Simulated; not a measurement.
This is a single-point calculation with a plane-wave code on InAs (wurtzite); the level of theory is HSE06. The cell was relaxed with r2SCAN and then strained (biaxial -0.81 % in x and y, z held), with the atoms relaxed again with r2SCAN; k points keep the names of the unstrained zone.

The input:
```yaml
crystal:
  lattice:
    - [4.2771312499, 0.0, 0.0]
    - [-2.138565625, 3.7041043178, 0.0]
    - [0.0, 0.0, 7.0791702566]
  atoms:
    - { symbol: In, position: [0.3333333333, 0.6666666667, 0.0009517773] }
    - { symbol: In, position: [0.6666666667, 0.3333333333, 0.5009517773] }
    - { symbol: As, position: [0.3333333333, 0.6666666667, 0.3740482227] }
    - { symbol: As, position: [0.6666666667, 0.3333333333, 0.8740482227] }
kpoints:
  mp_grid: { grid: [6, 6, 4] }
  band_path:
    path:
      - [0.0, 0.0, 0.0]
      - [0.5, 0.0, 0.0]
      - [0.3333333333, 0.3333333333, 0.0]
      - [0.0, 0.0, 0.5]
      - [0.5, 0.0, 0.5]
      - [0.3333333333, 0.3333333333, 0.5]
      - [0.0, 0.0, -0.027425]
    npoints: 1
hamiltonian:
  xc: hse06
scf:
  occupations: { method: fermi_dirac, width: 0.02 }
  n_extra_bands: 5
output:
  forces: true
  stress: true
  eigenvalues: true
  write_density: true
  write_potential: true
  elf: true
  volumetric_format: npy
```

Command: `dft run input.yaml --threads 4 --pin off --max-ram 3686MiB --backend cpu --events-out ev --progress --plain --runs-dir out`.

Abridged output:
```
scf.n_extra_bands = 5 over 28 filled bands (N_el = 56.0): the run solves 33 bands
Functional definition: HSE06
Crystal: 4 atoms, lattice volume = 112.155 Å³
Basis set: ecut = 420 eV, 2189 PW (Γ)
Symmetry: 12 space group operations
Space group: P63mc (ITA 186)
k-points: 21 of 144 (time reversal used)
Exchange kernel: α = 0.2500, screened, ω = 0.2079 Å⁻¹, Wigner–Seitz truncation, v(0) = 1046.8757 eV·Å³, q-mesh 6×6×4
preconditioner: auto → none  [insulator: Δε(μ)=0.366 eV  σ=0.020 eV  ℏωp=21.0 eV]
hybrid outer 1: dexx = +1.933e-2 eV, tail = 1.05e-4 eV
hybrid outer 2: dexx = +1.323e-6 eV, tail = 3.44e-8 eV, Δε = 1.74e-3 eV, ΔF = 7.89e-4 eV/Å
NSCF: frozen V_eff on 7 k-points
hybrid SCF converged: 2 outer / 15 inner (+7 warm-up)
Free energy (F): -20919.286903 eV
Fermi energy:    7.583311 eV
--- Per-component energies (eV) ---
  E_band       = -765.364166
  E_kinetic    = 692.125930
  E_local      = -6605.167107
  E_nonlocal   = -607.104638
  E_hartree    = 3197.913143
  E_xc         = -469.182646
  E_vxc        = -285.295872
  E_exx        = -187.146734
  E_paw        = -11924.322135
  E_vpaw       = 18.543787
  E_ewald      = -5015.904756
  E_core_change = -0.498030
--- Forces (eV/Å), atoms counted from 1 ---
  atom   1  In      0.00000      0.00000    -0.00663
  atom   2  In      0.00000      0.00000    -0.00663
  atom   3  As      0.00000      0.00000      0.00663
  atom   4  As      0.00000      0.00000      0.00663
--- Stress (GPa, compression-positive) ---
        1.176830       0.000000       0.000000
        0.000000       1.176830       0.000000
        0.000000       0.000000       0.443294
  P = ⅓ Tr σ = 0.9323 GPa (9.323 kbar)
```

The file bands.tsv (bands near the Fermi energy, numbered from 0, rounded):
```tsv
# k_distance	band_23	band_24	band_25	band_26	band_27	band_28	band_29	band_30	band_31
# fermi_ev = 7.583306
# [0, 0, 0] at k_distance = 0.000000
# [0.5, 0, 0] at k_distance = 0.848138
# [0.3333333333, 0.3333333333, 0] at k_distance = 1.337811
# [0, 0, 0.5] at k_distance = 2.413013
# [0.5, 0, 0.5] at k_distance = 3.261151
# [0.3333333333, 0.3333333333, 0.5] at k_distance = 3.750824
# [0, 0, -0.027425] at k_distance = 4.836299
# levels_relative_to = fermi_ev
0.000	-1.356	-1.356	-0.417	-0.241	-0.241	0.227	1.178	4.253	4.253
0.848	-5.704	-4.006	-2.751	-2.354	-1.360	2.003	2.537	3.973	5.129
1.338	-6.070	-4.378	-3.007	-3.007	-2.776	2.803	4.740	4.740	6.658
2.413	-4.261	-0.858	-0.858	-0.858	-0.858	1.737	1.737	4.931	4.931
3.261	-6.490	-2.275	-2.275	-2.150	-2.150	1.749	1.749	3.544	3.544
3.751	-6.456	-3.711	-3.711	-1.881	-1.881	2.533	2.533	4.974	4.974
4.836	-1.354	-1.354	-0.488	-0.244	-0.244	0.295	1.180	4.256	4.256
```
In order the rows are Γ, M, K, A, L, H, Γ–A (0.05).

Planar averages along the third cell vector, from rho_z.tsv and v_z.tsv (valence density with its augmentation; electrostatic potential energy of an electron, of which only differences have a meaning):
```
z (Å)  ρ (e/Å³)  v_es (eV)
 0.00     0.843       0.40
 0.29     0.605       2.33
 0.44     0.426       3.56
 0.74     0.170       6.69
 0.88     0.114       8.23
 1.18     0.079      10.05
 1.33     0.079      10.39
 1.62     0.103      10.08
 1.77     0.127       9.24
 2.06     0.252       7.26
 2.21     0.431       6.78
 2.51     1.044       6.19
 2.65     1.204       5.30
 2.95     0.910       1.99
 3.10     0.775       0.45
 3.39     0.830      -0.32
 3.54     0.843       0.40
 3.83     0.605       2.33
 3.98     0.426       3.56
 4.28     0.170       6.69
 4.42     0.114       8.23
 4.72     0.079      10.05
 4.87     0.079      10.39
 5.16     0.103      10.08
 5.31     0.127       9.24
 5.60     0.252       7.26
 5.75     0.431       6.78
 6.05     1.044       6.19
 6.19     1.204       5.30
 6.49     0.910       1.99
 6.64     0.775       0.45
 6.93     0.830      -0.32
```

With HSE06 the gap is 0.47 eV and direct, at Γ. With the atoms held, the mean pressure is +0.9 GPa (compression positive). The stress of a hybrid is loosely converged here.

The cell comes from a prototype generator: it can be a known phase or a hypothetical one. Spin polarisation is off.

Spin-orbit coupling is left out, which matters wherever the heavy atoms make up the band edges.

The meshes of the hybrids are coarse, so their gaps aren't converged to the digits shown.

The HSE06 single point behind this (4 atoms in its input) took 2 min on 4 threads (processor not recorded). The program was a development build.
